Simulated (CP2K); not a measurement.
# PBE/SZV on SnTe: a test of settings

Which settings matter? One reference run, then one change at a time; some changes are unwise on purpose.

Program: CP2K 2026.2. Level of theory: PBE/SZV, atoms fixed, no spin polarisation. These are calculated values, not measurements.

### 1 The starting structure

It takes space group Fm-3m (No. 225, cubic). The conventional cell has a = 6.379 Å, b = 6.379 Å, c = 6.379 Å, α = 90.00°, β = 90.00°, γ = 90.00°. Sn (site symmetry m-3m) is surrounded by 6 Te at 3.19 Å. Around Te (site symmetry m-3m) lie 6 Sn at 3.19 Å.

Coordinates:

```
Sn Te
1.0
     4.51039    0.00000    0.00000
     2.25520    3.90612    0.00000
     2.25520    1.30204    3.68272
Sn Te
1 1
Direct
  0.00000 0.00000 0.00000
  0.50000 0.50000 0.50000
```

The structure type (rocksalt) is imposed and need not be the compound's stable one.

### 2 The reference run

A small atomic basis brings errors of its own in gap and pressure, and the grid adds noise to the pressure.

run.inp reads:

```
&GLOBAL
 PROJECT run
 RUN_TYPE ENERGY_FORCE
 PRINT_LEVEL LOW
&END GLOBAL
&FORCE_EVAL
 METHOD QS
 STRESS_TENSOR ANALYTICAL
 &DFT
  BASIS_SET_FILE_NAME BASIS_MOLOPT
  POTENTIAL_FILE_NAME GTH_POTENTIALS
  &QS
   EXTRAPOLATION USE_GUESS
  &END QS
  &MGRID
   CUTOFF 350
   REL_CUTOFF 50
  &END MGRID
  &XC
   &XC_FUNCTIONAL PBE
   &END XC_FUNCTIONAL
  &END XC
  &KPOINTS
   SCHEME MONKHORST-PACK 5 5 5
   SYMMETRY F
   FULL_GRID F
  &END KPOINTS
  &SCF
   ADDED_MOS 8
   EPS_SCF 1e-6
   MAX_SCF 80
   &DIAGONALIZATION
   &END DIAGONALIZATION
   &MIXING
    METHOD BROYDEN_MIXING
    ALPHA 0.3
   &END MIXING
   &SMEAR
    METHOD FERMI_DIRAC
    ELECTRONIC_TEMPERATURE [K] 232
   &END SMEAR
   &PRINT
    &ITERATION_INFO
    &END ITERATION_INFO
   &END PRINT
  &END SCF
  &PRINT
   &BAND_STRUCTURE
    FILE_NAME bands.bs
    ADDED_MOS 6
    &KPOINT_SET
     UNITS B_VECTOR
     SPECIAL_POINT 0.00000000 0.00000000 0.00000000
     NPOINTS 0
    &END KPOINT_SET
    &KPOINT_SET
     UNITS B_VECTOR
     SPECIAL_POINT 0.50000000 0.00000000 0.50000000
     NPOINTS 0
    &END KPOINT_SET
    &KPOINT_SET
     UNITS B_VECTOR
     SPECIAL_POINT 0.62500000 0.25000000 0.62500000
     NPOINTS 0
    &END KPOINT_SET
    &KPOINT_SET
     UNITS B_VECTOR
     SPECIAL_POINT 0.37500000 0.37500000 0.75000000
     NPOINTS 0
    &END KPOINT_SET
    &KPOINT_SET
     UNITS B_VECTOR
     SPECIAL_POINT 0.50000000 0.50000000 0.50000000
     NPOINTS 0
    &END KPOINT_SET
    &KPOINT_SET
     UNITS B_VECTOR
     SPECIAL_POINT 0.50000000 0.25000000 0.75000000
     NPOINTS 0
    &END KPOINT_SET
   &END BAND_STRUCTURE
  &END PRINT
 &END DFT
 &SUBSYS
  &CELL
   A 4.51039421 0.00000000 0.00000000
   B 2.25519711 3.90611597 0.00000000
   C 2.25519711 1.30203866 3.68272145
  &END CELL
  &COORD
   SCALED
   Sn -0.00000000 0.00000000 -0.00000000
   Te 0.50000000 0.50000000 0.50000000
  &END COORD
  &KIND Sn
   BASIS_SET SZV-MOLOPT-SR-GTH
   POTENTIAL GTH-PBE
  &END KIND
  &KIND Te
   BASIS_SET SZV-MOLOPT-SR-GTH
   POTENTIAL GTH-PBE
  &END KIND
 &END SUBSYS
 &PRINT
  &STRESS_TENSOR
  &END STRESS_TENSOR
  &FORCES
  &END FORCES
 &END PRINT
&END FORCE_EVAL
```

Run with:

```sh
> cp2k.psmp -i run.inp
```

Output (excerpt; [...] marks lines left out):

```text
[...]
 CP2K| version string:                                       CP2K version 2026.2
[...]
                             - Atoms:                                          2
[...]
                             - Spherical basis functions:                      8
[...]
 Number of electrons:                                                         10
[...]
     1 NoMix/Diag. 0.30E+00    0.2     0.34958935       -11.5602609260 -1.16E+01
[...]
     9 Broy./Diag. 0.30E+00    0.2     0.00000030       -11.6179873772 -2.68E-05
  *** SCF run converged in     9 steps ***
[...]
  Overlap energy of the core charge distribution:               0.00000000001234
  Self energy of the core charge distribution:                -25.12194509279122
  Core Hamiltonian energy:                                      5.55753442980561
  Hartree energy:                                              10.83508991921522
  Exchange-correlation energy:                                 -2.88866663347549
  Electronic entropic energy:                                  -0.00000000000134
  Fermi energy:                                                 0.20613999181051
  Total energy:                                               -11.61798737723489
  Total energy (extrapolated to T->0):                        -11.61798737723421
[...]
 ENERGY| Total FORCE_EVAL ( QS ) energy [hartree]            -11.617987923410871
 FORCES| Atomic forces [hartree/bohr]
 FORCES|   Atom     x               y               z               |f|
 FORCES|      1  9.42713360E-16  1.29390461E-15 -5.45285300E-16   1.69122254E-15
 FORCES|      2 -5.88322265E-15  1.04133996E-15 -5.81925398E-16   6.00294384E-15
 FORCES| Sum    -4.94050929E-15  2.33524458E-15 -1.12721070E-15
 FORCES| Total atomic force                                       5.57965977E-15
 STRESS| Analytical stress tensor [bar]
 STRESS|                        x                   y                   z
 STRESS|      x        4.97879067735E+04   7.30817364547E-01   5.16765926719E-01
 STRESS|      y        7.30817364547E-01   4.97869486503E+04   3.56484067677E-01
 STRESS|      z        5.16765926719E-01   3.56484067677E-01   4.97859946823E+04
 STRESS| 1/3 Trace                                             4.97869500353E+04
 STRESS| Determinant                                           1.23408924046E+14
[...]
```

Wall time 2.6 s (2 threads of Arm Neoverse V2, shared host); peak memory 0.23 GiB.

Gap 0.11 eV; pressure 5.0 GPa.

### 3 Change: CUTOFF = 120

Changes to run.inp since step 2:

```diff
@@ -15,3 +15,3 @@
   &MGRID
-   CUTOFF 350
+   CUTOFF 120
    REL_CUTOFF 50
```

Run with:

```sh
> cp2k.psmp -i run.inp
```

Output (excerpt; [...] marks lines left out):

```text
[...]
 CP2K| version string:                                       CP2K version 2026.2
[...]
                             - Atoms:                                          2
[...]
                             - Spherical basis functions:                      8
[...]
 Number of electrons:                                                         10
[...]
     1 NoMix/Diag. 0.30E+00    0.1     0.34958621       -11.5602595112 -1.16E+01
[...]
     9 Broy./Diag. 0.30E+00    0.2     0.00000029       -11.6179857715 -2.68E-05
  *** SCF run converged in     9 steps ***
[...]
  Overlap energy of the core charge distribution:               0.00000000001234
  Self energy of the core charge distribution:                -25.12194509279122
  Core Hamiltonian energy:                                      5.55753362352585
  Hartree energy:                                              10.83509086982798
  Exchange-correlation energy:                                 -2.88866517209432
  Electronic entropic energy:                                  -0.00000000000134
  Fermi energy:                                                 0.20614004245790
  Total energy:                                               -11.61798577152071
  Total energy (extrapolated to T->0):                        -11.61798577152004
[...]
 ENERGY| Total FORCE_EVAL ( QS ) energy [hartree]            -11.617986299503745
 FORCES| Atomic forces [hartree/bohr]
 FORCES|   Atom     x               y               z               |f|
 FORCES|      1  5.89182173E-16  1.64523138E-15  1.73228957E-15   2.46063997E-15
 FORCES|      2  7.82329475E-16  3.58267856E-15 -2.46211509E-15   4.41697134E-15
 FORCES| Sum     1.37151165E-15  5.22790995E-15 -7.29825522E-16
 FORCES| Total atomic force                                       5.45387311E-15
 STRESS| Analytical stress tensor [bar]
 STRESS|                        x                   y                   z
 STRESS|      x        4.97881731559E+04   7.21916378442E-01   5.10471988432E-01
 STRESS|      y        7.21916378442E-01   4.97872253075E+04   3.52850479217E-01
 STRESS|      z        5.10471988432E-01   3.52850479217E-01   4.97862739047E+04
 STRESS| 1/3 Trace                                             4.97872241227E+04
 STRESS| Determinant                                           1.23410962233E+14
[...]
```

Run time: 2.2 s. Hardware: 2 threads of Arm Neoverse V2, shared host; peak memory 0.16 GiB.

Against the reference run the gap moves by 0.00 eV and the energy by 0.0 meV/atom.

### 4 Change: EPS_SCF = 1e-9

Changes to run.inp since step 3:

```diff
@@ -15,3 +15,3 @@
   &MGRID
-   CUTOFF 120
+   CUTOFF 350
    REL_CUTOFF 50
@@ -29,3 +29,3 @@
    ADDED_MOS 8
-   EPS_SCF 1e-6
+   EPS_SCF 1e-9
    MAX_SCF 80
```

Run with:

```sh
> cp2k.psmp -i run.inp
```

Output (excerpt; [...] marks lines left out):

```text
[...]
 CP2K| version string:                                       CP2K version 2026.2
[...]
                             - Atoms:                                          2
[...]
                             - Spherical basis functions:                      8
[...]
 Number of electrons:                                                         10
[...]
     1 NoMix/Diag. 0.30E+00    0.2     0.34958935       -11.5602609260 -1.16E+01
[...]
    12 Broy./Diag. 0.30E+00    0.2     7.7582E-11       -11.6179878983  3.90E-10
  *** SCF run converged in    12 steps ***
[...]
  Overlap energy of the core charge distribution:               0.00000000001234
  Self energy of the core charge distribution:                -25.12194509279122
  Core Hamiltonian energy:                                      5.55753412351537
  Hartree energy:                                              10.83508969055942
  Exchange-correlation energy:                                 -2.88866661964204
  Electronic entropic energy:                                  -0.00000000000134
  Fermi energy:                                                 0.20613999584098
  Total energy:                                               -11.61798789834747
  Total energy (extrapolated to T->0):                        -11.61798789834680
[...]
 ENERGY| Total FORCE_EVAL ( QS ) energy [hartree]            -11.617987923410865
 FORCES| Atomic forces [hartree/bohr]
 FORCES|   Atom     x               y               z               |f|
 FORCES|      1  1.37209696E-17  1.33411498E-15  3.65270587E-16   1.38328365E-15
 FORCES|      2 -5.07271396E-15  4.50581043E-15 -1.59632516E-16   6.78676926E-15
 FORCES| Sum    -5.05899299E-15  5.83992541E-15  2.05638071E-16
 FORCES| Total atomic force                                       7.72919309E-15
 STRESS| Analytical stress tensor [bar]
 STRESS|                        x                   y                   z
 STRESS|      x        4.97879136074E+04   7.30816165840E-01   5.16765087327E-01
 STRESS|      y        7.30816165840E-01   4.97869554853E+04   3.56483538258E-01
 STRESS|      z        5.16765087327E-01   3.56483538258E-01   4.97860015179E+04
 STRESS| 1/3 Trace                                             4.97869568702E+04
 STRESS| Determinant                                           1.23408974872E+14
[...]
```

It took 3.2 s on 2 threads of Arm Neoverse V2, shared host; peak memory 0.23 GiB.

Against the reference run the gap moves by 0.00 eV and the energy by 0.0 meV/atom.

### 5 Change: KPOINTS = 3x3x3

Changes to run.inp since step 4:

```diff
@@ -23,3 +23,3 @@
   &KPOINTS
-   SCHEME MONKHORST-PACK 5 5 5
+   SCHEME MONKHORST-PACK 3 3 3
    SYMMETRY F
@@ -29,3 +29,3 @@
    ADDED_MOS 8
-   EPS_SCF 1e-9
+   EPS_SCF 1e-6
    MAX_SCF 80
```

Run with:

```sh
> cp2k.psmp -i run.inp
```

Output (excerpt; [...] marks lines left out):

```text
[...]
 CP2K| version string:                                       CP2K version 2026.2
[...]
                             - Atoms:                                          2
[...]
                             - Spherical basis functions:                      8
[...]
 Number of electrons:                                                         10
[...]
     1 NoMix/Diag. 0.30E+00    0.1     0.33701819       -11.5602609260 -1.16E+01
[...]
     9 Broy./Diag. 0.30E+00    0.2     0.00000055       -11.6216993981 -2.57E-05
  *** SCF run converged in     9 steps ***
[...]
  Overlap energy of the core charge distribution:               0.00000000001234
  Self energy of the core charge distribution:                -25.12194509279122
  Core Hamiltonian energy:                                      5.55153252434475
  Hartree energy:                                              10.83576558741426
  Exchange-correlation energy:                                 -2.88705241706862
  Electronic entropic energy:                                  -0.00000000000000
  Fermi energy:                                                 0.21136833231250
  Total energy:                                               -11.62169939808849
  Total energy (extrapolated to T->0):                        -11.62169939808849
[...]
 ENERGY| Total FORCE_EVAL ( QS ) energy [hartree]            -11.621699887199076
 FORCES| Atomic forces [hartree/bohr]
 FORCES|   Atom     x               y               z               |f|
 FORCES|      1  1.50373859E-15  3.99815028E-16  2.47723564E-15   2.92536805E-15
 FORCES|      2 -3.86551685E-15  3.91777950E-15  3.86596666E-15   6.72583935E-15
 FORCES| Sum    -2.36177826E-15  4.31759453E-15  6.34320230E-15
 FORCES| Total atomic force                                       8.02843911E-15
 STRESS| Analytical stress tensor [bar]
 STRESS|                        x                   y                   z
 STRESS|      x        5.30909020239E+04   7.07692838526E-01   5.00414403276E-01
 STRESS|      y        7.07692838526E-01   5.30896946176E+04   2.82183641972E-01
 STRESS|      z        5.00414403276E-01   2.82183641972E-01   5.30887523956E+04
 STRESS| 1/3 Trace                                             5.30897830124E+04
 STRESS| Determinant                                           1.49634883761E+14
[...]
```

Run time: 2.2 s. Hardware: 2 threads of Arm Neoverse V2, shared host; peak memory 0.23 GiB.

Against the reference run the gap moves by +0.02 eV and the energy by -50.5 meV/atom.

(Continued in part 2 of 2.)
